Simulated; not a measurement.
## The perfect armchair MoS2 nanoribbon (N = 9, bare edges)

Wanted: the relaxed geometry and the bands of the armchair MoS2 nanoribbon (N = 9, bare edges).

Method: DFT PBE, plane waves, PAW; relaxation of a wire's period, in the first sound run; inputs show where later runs differ.

Most raw output is cut from this account.

### 1. The structure

The cell holds 27 atoms: 9 Mo and 18 S. Cell: a = 19.720 Å, b = 10.120 Å, c = 5.508 Å, α = 90.0°, β = 90.0°, γ = 90.0°. Vacuum lies along a and b. The structure's axis is c.

### 2. Relaxing the period

Band widths follow the bond lengths, so the wire is relaxed first. The atoms and the third cell vector are free; the box across stays fixed as vacuum. Moments are seeded so that a magnetic state can form if it lies lower. A Fermi-Dirac smearing is set since the result may be a metal. The pressure printed is a third of the stress's trace over the whole box, vacuum included; only the stress along the axis is relaxed.

File input.yaml:

```yaml
crystal:
  lattice:
    - [19.72, 0.0, 0.0]
    - [0.0, 10.12, 0.0]
    - [0.0, 0.0, 5.5079215681]
  atoms:
    - { symbol: Mo, position: [0.177484787, 0.5, 0.0], spin: 0.3 }
    - { symbol: Mo, position: [0.338742394, 0.5, 0.0] }
    - { symbol: Mo, position: [0.5, 0.5, 0.0] }
    - { symbol: Mo, position: [0.661257606, 0.5, 0.0] }
    - { symbol: Mo, position: [0.822515213, 0.5, 0.0], spin: 0.3 }
    - { symbol: S, position: [0.177484787, 0.654150198, 0.333333333] }
    - { symbol: S, position: [0.177484787, 0.345849802, 0.333333333] }
    - { symbol: S, position: [0.338742394, 0.654150198, 0.333333333] }
[... 15 atom lines left out ...]
    - { symbol: S, position: [0.580628803, 0.654150198, 0.833333333] }
    - { symbol: S, position: [0.580628803, 0.345849802, 0.833333333] }
    - { symbol: S, position: [0.74188641, 0.654150198, 0.833333333] }
    - { symbol: S, position: [0.74188641, 0.345849802, 0.833333333] }
magnetization:
  spin_polarized: true
kpoints:
  mp_grid: { grid: [1, 1, 15] }
scf:
  occupations: { method: fermi_dirac, width: 0.05 }
hamiltonian:
  xc: pbe
relax:
  cell: { fix: [a, b, alpha, beta, gamma] }
  max_steps: 60
```

Started as:

```
$ dft run input.yaml --threads 8 --pin off --max-ram 16384MiB --backend cpu --events-out ev --progress --plain --runs-dir out
```

Elapsed: 9 min, on 8 threads of Intel Xeon at 2.70GHz, shared host; peak memory 5.9 GiB.

Step by step:

```
step  energy less that of the first step (eV)  largest force component (eV/Å)  pressure (GPa)  volume (Å³)
   1                                   0.0000                          1.8967           -0.82      1099.20
   2                                  -0.6446                          0.7398            0.28      1089.11
   3                                  -0.7070                          0.2831            0.02      1093.01
   4                                  -0.7248                          0.1513            0.03      1092.12
   5                                  -0.7278                          0.0421            0.00      1093.33
   6                                  -0.7284                          0.0268            0.02      1092.99
   7                                  -0.7285                          0.0028            0.02      1093.12
  8*                                  -0.7283                          0.0028            0.02      1093.12
```

Relaxation steps marked * repeat the geometry before them on a plane-wave basis chosen anew for their cell, so energy and pressure can jump there.

Forces are held to the 4 operations that the run works with; a distortion that breaks them can't arise in this run.

```
cell as run  before  after  change
      c (Å)   5.508  5.477  -0.6 %
```

The atoms that moved most (Å, along periodic axes as changes of fractional coordinates times the final cell, across vacuum about the mean position):

```
atom      dx      dy      dz  length
 Mo5  -0.170   0.000   0.120   0.208
 Mo1   0.170   0.000   0.120   0.208
 S14   0.091  -0.005  -0.049   0.104
 S15   0.091   0.005  -0.049   0.104
  S6  -0.091  -0.005  -0.049   0.104
  S7  -0.091   0.005  -0.049   0.104
Mo19   0.092   0.000   0.047   0.103
Mo16  -0.092   0.000   0.047   0.103
```

This step gave:

* energy at zero smearing: -60857.4593 eV
* cell length along the wire: 5.477 Å

The cell's length comes to 5.477 Å with no moment.

### 3. The perfect wire

This step: DFT PBE, plane waves, PAW; bands of a perfect wire.

At the relaxed period the bands are computed along the axis; those that cross an energy going forward count the channels that a perfect wire would open there.

File input.yaml:

```yaml
crystal:
  lattice:
    - [19.72, 0.0, 0.0]
    - [0.0, 10.12, 0.0]
    - [0.0, 0.0, 5.4774680913]
  atoms:
    - { symbol: Mo, position: [0.186113612, 0.5, 0.02191082] }
    - { symbol: Mo, position: [0.338211396, 0.5, 0.994238052] }
    - { symbol: Mo, position: [0.5, 0.5, 0.001082978] }
    - { symbol: Mo, position: [0.661788604, 0.5, 0.994238052] }
    - { symbol: Mo, position: [0.813886388, 0.5, 0.02191082] }
    - { symbol: S, position: [0.172854729, 0.653692703, 0.32441609] }
    - { symbol: S, position: [0.172854729, 0.346307297, 0.32441609] }
    - { symbol: S, position: [0.336591652, 0.651529281, 0.334331022] }
[... 15 atom lines left out ...]
    - { symbol: S, position: [0.580540204, 0.654654871, 0.833316275] }
    - { symbol: S, position: [0.580540204, 0.345345129, 0.833316275] }
    - { symbol: S, position: [0.741627195, 0.65797553, 0.828579015] }
    - { symbol: S, position: [0.741627195, 0.34202447, 0.828579015] }
kpoints:
  mp_grid: { grid: [1, 1, 15] }
  band_path: { path: ["Γ", Z], npoints: 50 }
scf:
  occupations: { method: fermi_dirac, width: 0.05 }
hamiltonian:
  xc: pbe
output:
  dos: { e_range: [-5, 4] }
  write_potential: true
  write_density: true
  volumetric_format: npy
  elf: true
```

Elapsed: 2.1 min, on 8 threads; peak memory 9.1 GiB; 15 min of CPU time.

Numbers from this step:

* energy at zero smearing: -60857.4599 eV
* band gap: 0.4909 eV

The electronic bands at the labelled points (eV, zero at the Fermi level; v1 is the highest filled band, c1 the lowest empty one):

```
  point     v4     v3     v2     v1    c1    c2    c3    c4
      Γ  -0.57  -0.57  -0.33  -0.22  0.27  0.32  0.33  0.33
halfway  -0.54  -0.51  -0.41  -0.37  0.33  0.34  0.52  0.56
      Z  -0.52  -0.50  -0.42  -0.41  0.35  0.37  0.79  0.83
```

ELF in the cb plane at fractional x = 0.253, with atoms of Mo and S within 0.2 Å of it. It is the smooth field of the valence electrons, not physical close to the nuclei.

Ten even steps from '0' (0.00) to '9' (0.93), each cell a mean:
```
000000000000000
000000000000000
000000000001220
000000000024553
200000000157886
500000000379998
610000001489999
720011112686248
720011112686138
521111233478778
432212677535655
344424755721222
333323767623333
422211466457776
621111122587468
720011112685027
610001101588678
610000000489999
300000000268998
100000000036775
000000000013432
000000000000110
000000000000000
000000000000000
```
Columns run along c (5.5 Å), rows up along b (10.1 Å). Atoms in or near the plane, at fractional coordinates: Mo at (0.51, 0.50), S at (0.83, 0.66), S at (0.83, 0.34).

Valence density in the cb plane at fractional x = 0.253, with atoms of Mo and S within 0.2 Å of it. It is the smooth field of the valence electrons, not physical close to the nuclei.

Values in e/Å³, 24 rows by 15 columns, each cell a mean:
```
0.0 0.0 0.0 0.0 0.0 0.0 0.0 0.0 0.0 0.0 0.0 0.0 0.0 0.0 0.0
0.0 0.0 0.0 0.0 0.0 0.0 0.0 0.0 0.0 0.0 0.0 0.0 0.0 0.0 0.0
0.0 0.0 0.0 0.0 0.0 0.0 0.0 0.0 0.0 0.0 0.0 0.0 0.0 0.0 0.0
0.0 0.0 0.0 0.0 0.0 0.0 0.0 0.0 0.0 0.0 0.0 0.0 0.0 0.0 0.0
0.0 0.0 0.0 0.0 0.0 0.0 0.0 0.0 0.0 0.0 0.0 0.1 0.1 0.1 0.1
0.1 0.0 0.0 0.0 0.0 0.0 0.0 0.0 0.0 0.1 0.2 0.3 0.4 0.4 0.2
0.2 0.1 0.0 0.0 0.1 0.1 0.1 0.0 0.1 0.2 0.4 0.8 1.1 1.0 0.6
0.4 0.1 0.1 0.1 0.1 0.1 0.1 0.1 0.1 0.3 0.8 1.0 0.6 0.9 0.9
0.4 0.2 0.1 0.1 0.1 0.2 0.2 0.2 0.3 0.4 0.9 1.1 0.6 0.9 1.0
0.4 0.2 0.1 0.1 0.2 0.3 0.5 0.9 0.9 0.7 0.7 1.0 1.0 1.0 0.7
0.3 0.2 0.2 0.2 0.2 0.6 2.2 4.3 4.0 1.9 0.7 0.5 0.5 0.5 0.4
0.3 0.3 0.2 0.2 0.3 1.2 4.4 6.4 6.3 3.6 0.9 0.3 0.3 0.3 0.3
0.3 0.3 0.2 0.2 0.3 1.0 3.6 5.9 5.6 2.9 0.8 0.4 0.3 0.3 0.3
0.3 0.2 0.1 0.1 0.2 0.4 1.2 2.4 2.2 1.1 0.7 0.7 0.8 0.7 0.6
0.4 0.2 0.1 0.1 0.1 0.2 0.3 0.4 0.4 0.5 0.8 1.1 1.0 1.0 0.9
0.4 0.2 0.1 0.1 0.1 0.1 0.2 0.1 0.2 0.4 0.9 1.0 0.4 0.7 1.0
0.3 0.1 0.1 0.1 0.1 0.1 0.1 0.1 0.1 0.2 0.6 1.0 1.0 1.1 0.8
0.1 0.1 0.0 0.0 0.0 0.0 0.0 0.0 0.0 0.1 0.3 0.6 0.8 0.7 0.4
0.1 0.0 0.0 0.0 0.0 0.0 0.0 0.0 0.0 0.0 0.1 0.2 0.2 0.2 0.1
0.0 0.0 0.0 0.0 0.0 0.0 0.0 0.0 0.0 0.0 0.0 0.0 0.0 0.0 0.0
0.0 0.0 0.0 0.0 0.0 0.0 0.0 0.0 0.0 0.0 0.0 0.0 0.0 0.0 0.0
0.0 0.0 0.0 0.0 0.0 0.0 0.0 0.0 0.0 0.0 0.0 0.0 0.0 0.0 0.0
0.0 0.0 0.0 0.0 0.0 0.0 0.0 0.0 0.0 0.0 0.0 0.0 0.0 0.0 0.0
0.0 0.0 0.0 0.0 0.0 0.0 0.0 0.0 0.0 0.0 0.0 0.0 0.0 0.0 0.0
```
Columns run along c (5.5 Å), rows up along b (10.1 Å). Atoms in or near the plane, at fractional coordinates: Mo at (0.51, 0.50), S at (0.83, 0.66), S at (0.83, 0.34).

Electrostatic potential energy in the cb plane at fractional x = 0.253, with atoms of Mo and S within 0.2 Å of it. With pseudopotentials it is smooth inside the atoms' cores, unlike the true potential.

Values in eV, 24 rows by 15 columns, each cell a mean:
```
  7   7   7   7   7   7   7   7   7   7   7   7   7   7   7
  7   7   7   7   7   7   7   7   7   7   7   7   7   7   7
  7   7   7   7   7   7   7   7   7   7   7   7   7   7   7
  7   7   7   7   7   7   7   7   7   7   7   7   7   7   7
  7   7   7   7   7   7   7   7   7   7   6   6   6   6   6
  6   6   7   7   7   7   7   7   7   6   4   1  -1   0   3
  3   6   6   6   6   6   6   6   6   4  -3 -19 -28 -24  -9
 -1   5   6   6   6   5   5   5   5   2 -15 -34 -30 -34 -26
 -2   4   5   5   5   4   2   1   1   0 -15 -34 -31 -35 -26
  1   4   5   5   3  -1  -9 -16 -15  -7  -7 -19 -28 -24  -9
  1   2   3   4   0 -12 -33 -40 -39 -30  -9  -3  -3  -2   0
  0   1   3   3  -2 -22 -40 -40 -40 -39 -17  -1   2   1   0
  0   1   3   3  -1 -19 -39 -40 -40 -37 -14  -1   1   1   0
  1   3   4   4   2  -6 -22 -33 -31 -18  -6  -8 -13 -10  -3
  0   4   5   5   4   2  -1  -5  -4  -3 -10 -29 -35 -34 -17
 -2   4   6   6   5   5   4   4   4   1 -17 -35 -27 -33 -28
  0   5   6   6   6   6   6   6   5   3 -10 -31 -34 -34 -19
  4   6   7   7   7   7   7   7   6   5   1  -7 -14 -10  -1
  6   7   7   7   7   7   7   7   7   6   6   4   4   4   5
  7   7   7   7   7   7   7   7   7   7   7   7   7   7   7
  7   7   7   7   7   7   7   7   7   7   7   7   7   7   7
  7   7   7   7   7   7   7   7   7   7   7   7   7   7   7
  7   7   7   7   7   7   7   7   7   7   7   7   7   7   7
  7   7   7   7   7   7   7   7   7   7   7   7   7   7   7
```
Columns run along c (5.5 Å; values clipped at the 3rd and 97th percentile), rows up along b (10.1 Å). Atoms in or near the plane, at fractional coordinates: Mo at (0.51, 0.50), S at (0.83, 0.66), S at (0.83, 0.34).

The gap is 0.491 eV, with spin left out.

### 4. Levels at the same atoms, k-mesh 1×1×11

This step: DFT LDA, plane waves, PAW; bands of a perfect wire at the PBE geometry.

The atoms stay at the PBE geometry and the functional changes. At fixed atoms LDA and the gradient-corrected functionals usually give like bands; this run checks that. Against the first PBE run of this kind, the mesh along the wire has 11 points against 15.

Changes to input.yaml since step 3:

```diff
@@ -34,3 +34,3 @@
 kpoints:
-  mp_grid: { grid: [1, 1, 15] }
+  mp_grid: { grid: [1, 1, 11] }
   band_path: { path: ["Γ", Z], npoints: 50 }
@@ -39,8 +39,2 @@
 hamiltonian:
-  xc: pbe
-output:
-  dos: { e_range: [-5, 4] }
-  write_potential: true
-  write_density: true
-  volumetric_format: npy
-  elf: true
+  xc: lda
```

Elapsed: 1.7 min, on 8 threads; peak memory 8.7 GiB.

This step gave:

| Quantity | Value |
| --- | --- |
| energy at zero smearing | -59253.0605 eV |
| band gap | 0.4367 eV |

The electronic bands at the labelled points (eV, zero at the Fermi level; v1 is the highest filled band, c1 the lowest empty one):

```
  point     v4     v3     v2     v1    c1    c2    c3    c4
      Γ  -0.53  -0.53  -0.30  -0.19  0.24  0.30  0.31  0.31
halfway  -0.50  -0.47  -0.38  -0.34  0.29  0.30  0.50  0.54
      Z  -0.48  -0.45  -0.39  -0.38  0.31  0.34  0.78  0.82
```

The gap is 0.437 eV, against 0.491 eV under PBE at the relaxed period.

### 5. Levels at the same atoms, k-mesh 1×1×11 (run 2)

This step: DFT PBEsol, plane waves, PAW; bands of a perfect wire at the PBE geometry.

Changes to input.yaml since step 4:

```diff
@@ -39,2 +39,2 @@
 hamiltonian:
-  xc: lda
+  xc: pbesol
```

Wall time 1.7 min (8 threads); peak memory 8.7 GiB.

The gap is 0.475 eV, against 0.491 eV under PBE at the relaxed period.

### 6. Another level of theory, cutoff 500 eV, k-mesh 1×1×11

This step: DFT r2SCAN, plane waves, PAW; bands of a perfect wire at the PBE geometry.

The atoms stay at the PBE geometry and the functional changes. r2SCAN also reads the kinetic-energy density; it often gives larger moments and wider gaps than PBE, at a higher cost. Against the first PBE run of this kind, the cutoff is 500 eV against 420 and the mesh along the wire has 11 points against 15.

Changes to input.yaml since step 5:

```diff
@@ -39,2 +39,2 @@
 hamiltonian:
-  xc: pbesol
+  xc: r2scan
```

Elapsed: 2.9 min, on 8 threads; peak memory 12 GiB.

The gap is 0.662 eV, against 0.491 eV under PBE at the relaxed period.

### 7. Comparing the runs

Times are for 8 threads of Intel Xeon at 2.70GHz, shared host. The series side by side:

```
no.   level  band gap (eV)     time  memory (GiB)
  1     LDA         0.4367  1.7 min           8.7
  2  PBEsol         0.4753  1.7 min           8.7
  3  r2SCAN         0.6622  2.9 min            12
```

### 8. With spin-orbit coupling, k-mesh 1×1×10

This step: DFT PBE, plane waves, fully relativistic PAW; bands of a perfect wire with spin-orbit coupling.

Spin-orbit coupling mixes the spins and splits bands that cross or touch without it, so it can open or close channels. Fully relativistic datasets take the place of the scalar ones. Against the first PBE run of this kind, the mesh along the wire has 10 points against 15.

Changes to input.yaml since step 6:

```diff
@@ -34,3 +34,3 @@
 kpoints:
-  mp_grid: { grid: [1, 1, 11] }
+  mp_grid: { grid: [1, 1, 10] }
   band_path: { path: ["Γ", Z], npoints: 50 }
@@ -39,2 +39,6 @@
 hamiltonian:
-  xc: r2scan
+  xc: pbe
+  pseudopotentials: { kind: paw_fr }
+magnetization:
+  noncollinear: true
+  spin_orbit: true
```

Elapsed: 20 min, on 8 threads; peak memory 14 GiB; 2.6 h of CPU time.

This step gave:

```
energy at zero smearing : -60868.0777 eV
band gap                : 0.4884 eV
```

The electronic bands at the labelled points (eV, zero at the Fermi level; v1 is the highest filled band, c1 the lowest empty one):

```
  point     v4     v3     v2     v1    c1    c2    c3    c4
      Γ  -0.33  -0.33  -0.22  -0.22  0.27  0.27  0.32  0.32
halfway  -0.41  -0.41  -0.37  -0.37  0.32  0.32  0.34  0.34
      Z  -0.42  -0.42  -0.41  -0.41  0.35  0.35  0.37  0.37
```

The gap is 0.488 eV, against 0.491 eV under PBE at the relaxed period, with no moment.

### 9. Strain along the wire, period over the relaxed period 1.1, k-mesh 1×1×10

This step: DFT PBE, plane waves, PAW; relaxation at a fixed period.

The period is set to 1.1 times the relaxed one and the atoms relax within it: strain changes bond lengths and angles, which shifts the bands against each other. Against the first PBE run of this kind, the mesh along the wire has 10 points against 15.

The cell differs from the one that the last finished run ended in (c 5.477 → 6.025 Å).

Changes to input.yaml since step 8:

```diff
@@ -4,5 +4,5 @@
     - [0.0, 10.12, 0.0]
-    - [0.0, 0.0, 5.4774680913]
+    - [0.0, 0.0, 6.0252149005]
   atoms:
-    - { symbol: Mo, position: [0.186113612, 0.5, 0.02191082] }
+    - { symbol: Mo, position: [0.186113612, 0.5, 0.02191082], spin: 0.3 }
     - { symbol: Mo, position: [0.338211396, 0.5, 0.994238052] }
@@ -10,3 +10,3 @@
     - { symbol: Mo, position: [0.661788604, 0.5, 0.994238052] }
-    - { symbol: Mo, position: [0.813886388, 0.5, 0.02191082] }
+    - { symbol: Mo, position: [0.813886388, 0.5, 0.02191082], spin: 0.3 }
     - { symbol: S, position: [0.172854729, 0.653692703, 0.32441609] }
@@ -33,2 +33,4 @@
     - { symbol: S, position: [0.741627195, 0.34202447, 0.828579015] }
+magnetization:
+  spin_polarized: true
 kpoints:
@@ -40,5 +42,6 @@
   xc: pbe
-  pseudopotentials: { kind: paw_fr }
-magnetization:
-  noncollinear: true
-  spin_orbit: true
+relax:
+  max_steps: 40
+  f_tol: 0.02
+output:
+  stress: true
```

Run time: 9 min. Hardware: 8 threads; peak memory 13 GiB; 66 min of CPU time.

Relaxation path:

```
step  energy less that of the first step (eV)  largest force component (eV/Å)
   1                                   0.0000                          1.6833
   2                                  -0.8120                          0.5686
   3                                  -0.8806                          0.3860
   4                                  -0.8564                          0.5978
   5                                  -0.9742                          0.1479
   6                                  -1.0095                          0.0596
   7                                  -1.0109                          0.0207
   8                                  -1.0112                          0.0103
```

Relaxation step 4 was tried and not accepted.

Forces are held to the 4 operations that the run works with; a distortion that breaks them can't arise in this run.

The atoms that moved most (Å):

```
atom      dx      dy      dz  length
 Mo5  -0.206   0.000   0.213   0.296
 Mo1   0.206   0.000   0.213   0.296
  S6   0.218   0.025  -0.003   0.220
  S7   0.218  -0.025  -0.003   0.220
 S14  -0.218   0.025  -0.003   0.220
 S15  -0.218  -0.025  -0.003   0.220
Mo19  -0.102   0.000   0.031   0.106
Mo16   0.102   0.000   0.031   0.106
```

Final coordinates:

```xyz
27
Lattice="19.7200 0.0000 0.0000 0.0000 10.1200 0.0000 0.0000 0.0000 6.0252" Properties=species:S:1:pos:R:3
Mo    3.8758    5.0600    0.3448
Mo    6.7260    5.0600    5.9654
Mo    9.8600    5.0600    0.0110
Mo   12.9940    5.0600    5.9654
Mo   15.8442    5.0600    0.3448
S     3.6271    6.6403    1.9513
S     3.6271    3.4797    1.9513
S     6.7039    6.5324    1.9764
S     6.7039    3.5876    1.9764
S     9.8600    6.5945    1.9884
S     9.8600    3.5255    1.9884
S    13.0161    6.5324    1.9764
S    13.0161    3.5876    1.9764
S    16.0929    6.6403    1.9513
S    16.0929    3.4797    1.9513
Mo    5.0994    5.0600    3.0951
Mo    8.3122    5.0600    3.0143
Mo   11.4078    5.0600    3.0143
Mo   14.6206    5.0600    3.0951
S     5.1540    6.6155    4.9639
S     5.1540    3.5045    4.9639
S     8.3079    6.5873    4.9900
S     8.3079    3.5327    4.9900
S    11.4121    6.5873    4.9900
S    11.4121    3.5327    4.9900
S    14.5660    6.6155    4.9639
S    14.5660    3.5045    4.9639
```

This step gave:

| Quantity | Value |
| --- | --- |
| energy at zero smearing | -60855.4734 eV |
| band gap | 0.356 eV |

The gap is 0.356 eV, against 0.491 eV under PBE at the relaxed period, with no moment.

(Continued in part 2 of 2.)

[Logs are printed without paths, hosts, clocks, repeated set-up lines and the standing remarks that a program may print on its own settings, such as how far it seeks lower states.]

[Hosts, paths, dates, database ids (printed as entryN), source tags and the programs' standing remarks are cut or masked in the printed files.]
